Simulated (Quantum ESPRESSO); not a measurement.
PtS:

```
Pt S
1.0
     3.52876    0.00000    0.00000
    -1.76438    3.05600    0.00000
     0.00000    0.00000    3.44390
Pt S
1 1
Cartesian
  0.0000 0.0000 0.0000
  1.7644 1.0187 1.7219
```

The cell comes from a database or a generator and needn't be the stable form of this composition.

Base run:

```yaml
Program: Quantum ESPRESSO 7.5
Functional: PBEsol
Potentials_or_basis: PseudoDojo 0.4.1 SR LDA standard
Cutoff: 1034 eV
Density_cutoff: 4136 eV
k_mesh: 6 × 6 × 6
Occupations: gaussian, width 0.05 eV
Spin: collinear spin, ferromagnetic start
Starting_moments: "[2.0, 0.0] μB"
Hubbard_terms: Pt d U = 6 eV
```

Its results: band gap on the k mesh none (metal or under the smearing width); pressure -16.8 GPa; net moment 0.00 μB per cell.

Question: After a change of settings the same cell gave: band gap on the k mesh none (metal or under the smearing width); pressure -11.1 GPa; net moment 0.00 μB per cell. Which change was it?
A. functional from PBEsol to LDA
B. functional from PBEsol to RPBE
C. functional from PBEsol to PW91
D. functional from PBEsol to revPBE

Answer: C.

PW91 binds less tightly than PBEsol, so the same cell stands under more pressure.

Caveats: the potentials were made for another functional, which shifts forces and pressure.

Wall time of the runs with 2 atoms in the input: LDA+U single point, 21 s; PBE+U single point, 24 s; revPBE+U single point, 24 s; RPBE+U single point, 24 s; PW91+U single point, 27 s; PBEsol+U single point, 28 s. They ran on 2 MPI ranks of Arm Neoverse V2. The times give a sense of scale, and aren't a controlled comparison. The hosts were shared, so the times are rough.
